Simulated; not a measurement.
## Competing defect configurations in cubic perovskite KMgF3, charge 0

Calculated with an electronic-structure code (density functional theory, PAW, plane waves); no spin–orbit coupling unless a column names it. Supercell K8TiMg7F24, charge 0, a = 7.983 Å, b = 7.983 Å, c = 7.983 Å, α = 90.00°, β = 90.00°, γ = 90.00°, the single k point (¼, ¼, ¼). All starts hold the same atoms, so total energies compare directly. Each was relaxed with PBEsol in a fixed cell; other functionals are single points on PBEsol atoms.

Starts (places in fractions of the cell):
- start 1: Ti started on a Mg site at (0.250, 0.250, 0.250)
- start 2: Ti started on a K site and K started on a Mg site, 3.46 Å apart at the start at (0.500, 0.500, 0.500; 0.250, 0.250, 0.250)

Question: Which start is likely to end lowest, and by about how much?

Answer: PBEsol: start 1, by 3.22 eV over the next; r²SCAN: start 1, by 3.58 eV over the next.

| start | PBEsol energy above the lowest (eV) | r²SCAN energy above the lowest (eV) | moment (μB, PBEsol) | nearest atoms at the end (Å) |
| --- | --- | --- | --- | --- |
| start 1 | 0.00 | 0.00 | 2.0 | F 2.06, F 2.06, F 2.06, F 2.06 |
| start 2 | 3.22 | 3.58 | 2.0 | F 2.08, F 2.08, F 2.11, F 2.15 |

The functionals agree on the lowest. By r²SCAN the Boltzmann weight of the second against the lowest is about 9e-19 at 1000 K, before site counts and vibrations.

Nearest atoms count from the first placed atom, else from the first vacant site. Each end is a point of small forces, not tested as a minimum, and a lower structure may exist that no start reached. The ideal cubic host may itself distort, and open points of one kind can be equal by symmetry.

Timing: 4 timed runs behind this (inputs of 40 atoms) took 3.4 to 13 s of wall time each, on one NVIDIA GB200 GPU, with 8 threads of Arm Neoverse V2. Among them: r2SCAN single point (2 runs), 3.4 to 4.1 s each; PBEsol relaxation, 6.6 s. Launch command: `dft run in.yaml --threads 8 --pin off --max-ram 118750MiB --runs-dir r --events-out ev --progress --plain --backend cuda --devices 0, --max-vram 170GiB`. The times give a sense of scale, and aren't a controlled comparison. The machines were shared, and the program was a development build.
